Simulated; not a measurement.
Computed with an electronic-structure code, DFT PBE, scalar-relativistic, plane waves, PAW. Settings: cutoff 420 eV, Γ-centred meshes spaced at most about 0.3 Å⁻¹, and about 0.25 Å⁻¹ or finer for metals (2π included), Gaussian smearing. Cells run with spin keep no moment; the others have no spin polarisation.

The zero of energy is the elements' standard structures at the same level (N₂, O₂ as molecules); no fitted shifts are applied.

Temperature and zero-point effects are left out. Larger cells and other orderings weren't all tried, so the list isn't exhaustive. The cell is a metal run without spin; a magnetic state may lie lower.

A search for Ti₃NO₂ gave 4 distinct relaxed structures. Coordination counts N or O atoms around Ti (for each partner element, those within 1.25 times its shortest distance or 1.15 times the sum of covalent radii, where it is the nearest in units of that sum or under 1.3). Cells relaxed within their symmetry can be saddle points.

**Question.** What is the best candidate for Ti₃NO₂?

**Answer.** The one with N and O ordered on rock salt sites, space group P2_1/m (No. 11), reached from: a relaxed cell, shaken at random and relaxed again. It has a = 5.229 Å, b = 2.968 Å, c = 7.601 Å, β = 91.4°, 9.8 Å³/atom, no gap on the mesh. Ti on its first site has 3 N at 2.06–2.08 Å, 3 O at 2.19–2.31 Å and 9 Ti at 2.86–3.06 Å; Ti on its second site has 3 N at 2.06–2.08 Å, 3 O at 2.16–2.22 Å and 7 Ti at 2.80–2.97 Å; N has 6 Ti at 2.06–2.08 Å; O on its first site has 6 Ti at 2.12–2.19 Å; 2 more sites not described. Its energy over the elements is −2.17 eV/atom. A negative formation energy is needed for stability but isn't enough: competing phases decide. An observed structure of this formula, if there is one, may be missing.

```
CELL_PARAMETERS angstrom
5.22883 0.00000 0.00000
0.00000 2.96799 0.00000
-0.18281 0.00000 7.59903
ATOMIC_POSITIONS crystal
Ti 0.08357 0.75000 0.34890
Ti 0.57286 0.25000 0.35339
Ti 0.21300 0.25000 0.00684
Ti 0.78700 0.75000 0.99316
Ti 0.91643 0.25000 0.65110
Ti 0.42714 0.75000 0.64662
N 0.24569 0.25000 0.50325
N 0.75431 0.75000 0.49675
O 0.89324 0.25000 0.17948
O 0.42261 0.75000 0.15940
O 0.10676 0.75000 0.82052
O 0.57739 0.25000 0.84060
```

**Question.** How much higher is the P-3m1 structure with 9.8 Å³/atom and coordination Ti 6 (reached from: N and O ordered on rock salt sites)?

**Answer.** 25 meV/atom. It has no gap on its mesh.

**Question.** How much higher is the P-6m2 structure with 9.8 Å³/atom and coordination Ti 6 (reached from: N and O ordered on tungsten carbide sites)?

**Answer.** 52 meV/atom. It has no gap on its mesh.
